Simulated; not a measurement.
NiCl2: relaxation

The command:

```bash
dft run input.yaml --threads 2 --pin off --max-ram 4096MiB --backend cpu --events-out ev --progress --plain --runs-dir out
```

Input:

```yaml
crystal:
  lattice:
    - [5.58016885, 0.0, 0.0]
    - [0.0, 5.58016885, 0.0]
    - [0.0, 0.0, 3.66813335]
  atoms:
    - { symbol: Ni, position: [0.0, 0.0, 0.0], spin: 2.0 }
    - { symbol: Ni, position: [0.5, 0.5, 0.5], spin: -2.0 }
    - { symbol: Cl, position: [0.304, 0.304, 0.0] }
    - { symbol: Cl, position: [0.696, 0.696, 0.0] }
    - { symbol: Cl, position: [0.804, 0.196, 0.5] }
    - { symbol: Cl, position: [0.196, 0.804, 0.5] }
kpoints:
  mp_grid: { grid: [4, 4, 6], shift: [0, 0, 0] }
magnetization:
  spin_polarized: true
scf:
  occupations: { method: fermi_dirac }
  lower_state_search: "off"
hamiltonian:
  pseudopotentials: { kind: paw }
  xc: pbe
basis:
  ecutwfc: 420
  fft_grid_basis: typed
relax:
  max_steps: 40
  cell: { p_target: 0.0 }
  f_tol: 0.03
output:
  forces: true
  stress: true
  eigenvalues: true
  bader: true
  populations: true
  elf: true
  write_potential: true
  volumetric_format: npy
  dos:
    e_range: [-12, 8]
    de: 0.05
    projected: { site_lists: { Cl: [Cl], Ni: [Ni] } }
checkpoint:
  read: saved_state
```

Origin of the cell: a known structure type with other elements, at an estimated volume, so it need not be a known compound.

The smearing width isn't typed, so it takes its default of 0.1 eV.

The saved state is a converged single point of the same cell, with its larger moments on Ni1 up, Ni2 down.

Steps («new basis» is an SCF on plane waves selected anew at the same cell):

```tsv
step	ΔF (meV/atom)	max force component (eV/Å)	P (GPa)	volume (Å³)	SCF iterations	step was
1	0.0	0.017	-0.06	114.22	15	accepted
2	-3.7	0.127	-0.12	114.37	7	accepted
3	-6.2	0.022	0.27	114.49	7	accepted
4	-6.3	0.004	-0.22	115.73	9	accepted
5	-6.4	0.000	0.00	115.28	7	accepted
6	-6.4	0.000	0.00	115.28	12	new basis
```

Step 1, with forces in eV/Å:

```xyz
6
Lattice="5.580 0.000 0.000 0.000 5.580 0.000 0.000 0.000 3.668" Properties=species:S:1:pos:R:3:forces:R:3 pbc="T T T" step=1
Ni    0.000    0.000    0.000    0.000    0.000    0.000
Ni    2.790    2.790    1.834    0.000    0.000    0.000
Cl    1.696    1.696    0.000    0.017    0.017    0.000
Cl    3.884    3.884    0.000   -0.017   -0.017    0.000
Cl    4.486    1.094    1.834    0.017   -0.017    0.000
Cl    1.094    4.486    1.834   -0.017    0.017    0.000
```

Step 2, with forces in eV/Å:

```xyz
6
Lattice="5.644 0.000 0.000 0.000 5.644 0.000 0.000 0.000 3.590" Properties=species:S:1:pos:R:3:forces:R:3 pbc="T T T" step=2
Ni    0.000    0.000    0.000    0.000    0.000    0.000
Ni    2.822    2.822    1.795    0.000    0.000    0.000
Cl    1.701    1.701    0.000    0.127    0.127    0.000
Cl    3.943    3.943    0.000   -0.127   -0.127    0.000
Cl    4.523    1.121    1.795    0.127   -0.127    0.000
Cl    1.121    4.523    1.795   -0.127    0.127    0.000
```

Step 3, with forces in eV/Å:

```xyz
6
Lattice="5.680 0.000 0.000 0.000 5.680 0.000 0.000 0.000 3.549" Properties=species:S:1:pos:R:3:forces:R:3 pbc="T T T" step=3
Ni    0.000    0.000    0.000    0.000    0.000    0.000
Ni    2.840    2.840    1.774    0.000    0.000    0.000
Cl    1.729    1.729    0.000    0.021    0.021    0.000
Cl    3.951    3.951    0.000   -0.021   -0.021    0.000
Cl    4.569    1.111    1.774    0.022   -0.022    0.000
Cl    1.111    4.569    1.774   -0.022    0.022    0.000
```

Step 4, with forces in eV/Å:

```xyz
6
Lattice="5.707 0.000 0.000 0.000 5.707 0.000 0.000 0.000 3.553" Properties=species:S:1:pos:R:3:forces:R:3 pbc="T T T" step=4
Ni    0.000    0.000    0.000    0.000    0.000    0.000
Ni    2.854    2.854    1.776    0.000    0.000    0.000
Cl    1.743    1.743    0.000    0.004    0.004    0.000
Cl    3.964    3.964    0.000   -0.004   -0.004    0.000
Cl    4.597    1.110    1.776    0.004   -0.004    0.000
Cl    1.110    4.597    1.776   -0.004    0.004    0.000
```

Step 6, with forces in eV/Å:

```xyz
6
Lattice="5.700 0.000 0.000 0.000 5.700 0.000 0.000 0.000 3.548" Properties=species:S:1:pos:R:3:forces:R:3 pbc="T T T" step=6
Ni    0.000    0.000    0.000    0.000    0.000    0.000
Ni    2.850    2.850    1.774    0.000    0.000    0.000
Cl    1.741    1.741    0.000    0.000    0.000    0.000
Cl    3.959    3.959    0.000    0.000    0.000    0.000
Cl    4.591    1.109    1.774    0.000    0.000    0.000
Cl    1.109    4.591    1.774    0.000    0.000    0.000
```

```
Free energy lowered by                                  : 6.4 meV/atom
Volume change                                           : 0.93 %
Final pressure                                          : 0.00 GPa
Relaxation steps listed                                 : 6
Site moments at the end (small spheres, which read low) : Ni1 +1.3, Ni2 -1.3 μB
Total moment                                            : 0.00 μB
```

Caveats: the relaxation held the start's symmetry, so the end may be a saddle point.

It ran for 91 s on 2 threads of Arm Neoverse V1 (shared host), peak memory 0.52 GiB, from a saved density.
